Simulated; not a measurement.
# CrSe2: the cost of one run

Program: an electronic-structure code. Level of theory: DFT PBE+D3(BJ), scalar-relativistic, plane waves, PAW. These are calculated values, not measurements.

6 further runs of the same task are left out: 1 that didn't finish, 5 set aside as unsound or not needed.

### Step 1. The system as given

It takes space group P-3m1 (No. 164, trigonal). The conventional cell has a = 3.149 Å, b = 3.149 Å, c = 12.094 Å, α = 90.00°, β = 90.00°, γ = 120.00°. Around Mo (site symmetry 3m) lie 6 S at 2.40 Å. S (site symmetry 3m) has 3 Mo at 2.40 Å as nearest neighbours.

As a file:

```
Mo S
1.0
     3.14929    0.00000    0.00000
    -1.57464    2.72736    0.00000
     0.00000    0.00000   12.09389
Mo S
2 4
Direct
  0.66667 0.33333 0.24978
  0.33333 0.66667 0.75022
  0.33333 0.66667 0.37926
  0.66667 0.33333 0.87969
  0.33333 0.66667 0.12031
  0.66667 0.33333 0.62074
```

It goes back to an entry of the Materials Project, which need not be the stable form.

This cell was relaxed beforehand with the same method: volume 17.31 Å³/atom, gap on the mesh 0.79 eV.

### Step 2. The substitution Mo → Cr, S → Se

CrSe2 starts from the relaxed positions of MoS2, with all lengths scaled by 1.027, a guess from tabulated radii. Atoms that may carry a moment start with parallel spins.

### Step 3. Probe: one point at the start (CrSe2)

Contents of input.yaml:

```yaml
crystal:
  lattice:
    - [3.2350809958, 0.0, 0.0]
    - [-1.6175404979, 2.8016623257, 0.0]
    - [0.0, 0.0, 12.4233564128]
  atoms:
    - { symbol: Cr, position: [0.6666666667, 0.3333333333, 0.249782775], spin: 3.0 }
    - { symbol: Cr, position: [0.3333333333, 0.6666666667, 0.750217225], spin: 3.0 }
    - { symbol: Se, position: [0.3333333333, 0.6666666667, 0.3792579737] }
    - { symbol: Se, position: [0.6666666667, 0.3333333333, 0.8796916104] }
    - { symbol: Se, position: [0.3333333333, 0.6666666667, 0.1203083896] }
    - { symbol: Se, position: [0.6666666667, 0.3333333333, 0.6207420263] }
basis:
  ecutwfc: 420
kpoints:
  mp_grid: { grid: [6, 6, 2] }
hamiltonian:
  xc: pbe
  dispersion: d3bj
scf:
  occupations: { method: gaussian, width: 0.1 }
  lower_state_search: "off"
output:
  forces: true
  stress: true
  eigenvalues: true
  populations: true
magnetization:
  spin_polarized: true
```

Run with:

```console
dft run input.yaml --threads 1 --pin off --max-ram 2560MiB --backend cpu --events-out ev --progress --plain --runs-dir out
```

Q: Estimate wall time and peak memory on 1 thread of Intel Xeon 6975P-C (Granite Rapids), shared host.

About 20 s, with a peak of 0.52 GiB.
